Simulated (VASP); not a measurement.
GaF:

```
CELL_PARAMETERS angstrom
0.00000 2.57696 2.57696
2.57696 0.00000 2.57696
2.57696 2.57696 0.00000
ATOMIC_POSITIONS crystal
Ga 0.25000 0.25000 0.25000
F 0.00000 0.00000 0.00000
```

The cell was built by a generator and needn't be a form met in nature.

Base run:

```yaml
Program: VASP 6.6.1
Functional: RPBE
Potentials_or_basis: VASP PAW PBE potentials, release 64 (Ga_d, F)
Cutoff: 520 eV
k_mesh: 9 × 9 × 9
Occupations: fermi-dirac, width 0.05 eV
Spin: no spin polarisation
```

Its results: band gap on the k mesh 1.03 eV, direct.

**Question.** After a change of settings the same cell gave: band gap on the k mesh 1.27 eV, direct. Which change was it?
A. functional from RPBE to PW91; further incar settings from ALGO = Fast; EDIFF = 1e-06 to ALGO = Normal; EDIFF = 1e-06
B. functional from RPBE to BLYP; further incar settings from ALGO = Fast; EDIFF = 1e-06 to ALGO = Fast; EDIFF = 1e-07; NBANDS = 17
C. functional from RPBE to revPBE; further incar settings from ALGO = Fast; EDIFF = 1e-06 to ALGO = Normal; EDIFF = 1e-06

**Answer.** B.

Caveats: the mesh misses the band edges, which the band path finds closer together.

Wall-clock times with 2 atoms in the input: RPBE band structure, 44 s; PW91 band structure, 47 s; revPBE band structure, 66 s; BLYP band structure, 68 s. They ran on one MPI rank of Intel Xeon Platinum 8488C (Sapphire Rapids). Each time covers all that its run computed. The hosts were shared with other jobs, which can slow a run.
